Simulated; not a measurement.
Level of theory: DFT PBE, scalar-relativistic, plane waves, PAW. Settings: cutoff 420 eV, Γ-centred meshes spaced at most about 0.3 Å⁻¹, and about 0.25 Å⁻¹ or finer for metals (2π included), Gaussian smearing. No spin polarisation.

These are static total energies at zero pressure.

Compare these two cells of Rb3NbS3, each relaxed at this level.

A. Space group P-62m (No. 189), hexagonal, a = 11.530 Å, c = 6.332 Å. Rb is surrounded by 2 S at 3.19 Å and 2 Nb at 4.13 Å; around Nb lie 3 S at 2.28 Å and 6 Rb at 4.13 Å; S has 1 Nb at 2.28 Å and 2 Rb at 3.19 Å.

B. Space group P-62m (No. 189), hexagonal, a = 8.357 Å, c = 3.414 Å. Rb has 2 S at 3.34 Å, 2 Rb at 3.41 Å, 4 S at 3.54 Å and 1 Nb at 3.58 Å; Nb has 6 S at 2.56 Å, 2 Nb at 3.41 Å and 3 Rb at 3.58 Å; S has 2 Nb at 2.56 Å, 4 S at 3.30–3.41 Å, 2 Rb at 3.34 Å and 4 Rb at 3.54 Å.

Question: Which is lower in energy, and by how much?

Answer: B is lower, by 144 meV/atom. A has space group P-62m (No. 189), 104.1 Å³/atom and a gap of 0.97 eV on its mesh; B has space group P-62m (No. 189), 29.5 Å³/atom and no gap. Counting S atoms around Nb and Rb (those within 1.25 times the shortest such distance or 1.15 times the sum of covalent radii), A has Rb 2, Nb 3 and B has Rb 6, Nb 6. Both come from invented guesses. The lowest form computed isn't among them: it has space group R3m (No. 160), 35.4 Å³/atom and lies 48 meV/atom below the best shown.

Weakly bound directions are ill-defined at this level, which has no dispersion term (P-62m at 104.1 Å³/atom), and this can change margins and order among such cells. Kohn–Sham gaps at this level usually fall short of measured ones. Cells relaxed within their symmetry can be saddle points. Some structure types and database cells were kept out of the candidates from the start, so a known form may be missing.
